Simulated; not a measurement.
The calculation used DFT PBE, scalar-relativistic, plane waves, PAW. Settings: cutoff 420 eV, Γ-centred meshes spaced at most about 0.3 Å⁻¹, and about 0.25 Å⁻¹ or finer for metals (2π included), Gaussian smearing. No spin polarisation in the final relaxations.

All energies are static (0 K, no zero-point motion). All come from trial cells, and lower structures may exist.

**Question.** Order these relaxed structures of ZnCd3O4 by energy, lowest first, with the energy over the lowest of them.
A. Space group I4/mmm (No. 139), tetragonal, a = 4.691 Å, c = 9.289 Å. Zn is surrounded by 2 O at 2.08 Å and 4 O at 2.35 Å; Cd on a site of symmetry 4/mmm is surrounded by 4 O at 2.35 Å and 2 O at 2.56 Å; Cd on a site of symmetry -4m2 has 6 O at 2.32–2.36 Å; O on a site of symmetry 4mm has 1 Zn at 2.08 Å, 4 Cd at 2.36 Å and 1 Cd at 2.56 Å; 1 more site not described.
B. Space group P-43m (No. 215), cubic, a = 4.999 Å. Zn is surrounded by 4 O at 2.01 Å; Cd has 4 O at 2.22 Å; O is surrounded by 1 Zn at 2.01 Å and 3 Cd at 2.22 Å.
C. Space group Pm-3m (No. 221), cubic, a = 4.683 Å. Zn is surrounded by 6 O at 2.34 Å; Cd is surrounded by 6 O at 2.34 Å; O on a site of symmetry 4/mmm has 2 Zn at 2.34 Å and 4 Cd at 2.34 Å; around O on a site of symmetry m-3m lie 6 Cd at 2.34 Å.

**Answer.** B (0 meV/atom), A (49 meV/atom), C (79 meV/atom). Forms: B Zn and Cd ordered on zinc blende sites, P-43m; A Zn and Cd ordered on rock salt sites, I4/mmm; C Zn and Cd ordered on rock salt sites, Pm-3m. Counting O atoms around Cd and Zn (those within 1.25 times the shortest such distance or 1.15 times the sum of covalent radii, 1.27 where that leaves under three; a plus sign parts nearer from farther groups; the shortest distance is added where it exceeds 1.18 times the sum of covalent radii; a slash parts the counts of unlike sites): B has Zn 4, Cd 4; A has Zn 2+4, Cd 4+2/6; C has Zn 6 from 2.3 Å, Cd 6.

Cells relaxed within their symmetry can be saddle points. Some candidate types were left out of the draw beforehand, so a known form may be missing.

Run times: 3 of the runs behind this (PBE cell relaxation; inputs of 8 atoms) took 54 s to 3.9 min of wall time each, on one thread of Intel Xeon at 2.5 GHz (Skylake/Cascade Lake). Launch command: `dft run input.yaml --threads 1 --pin off --max-ram 2560MiB --backend cpu --events-out ev --progress --plain --runs-dir out`. The hosts were shared with other jobs. The program was a development build.
